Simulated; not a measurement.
# Re, simple cubic: geometry optimisation

The calculation used an electronic-structure code, DFT, PBE, plane waves (420 eV) with PAW, scalar-relativistic.

k-point mesh 12×12×12, Fermi-Dirac smearing 0.1 eV, no spin polarisation. Cell and atoms relax.

Starting structure:

```
Re
1.0
     2.51411    0.00000    0.00000
     0.00000    2.51411    0.00000
     0.00000    0.00000    2.51411
Re
1
Direct
  0.00000 0.00000 0.00000
```

**Question.** What cell does the relaxation end in?

**Answer.** Pm-3m with a = 2.580 Å; 17.18 Å³ per atom against 15.89 at the start (8.1 %).

**Question.** How much energy does the relaxation gain?

**Answer.** 90.2 meV per atom.

The PBE relaxation behind this took 7.2 s of wall time on one thread of Intel Xeon Platinum 8259CL (Skylake/Cascade Lake). The host was shared, and the program was a development build.
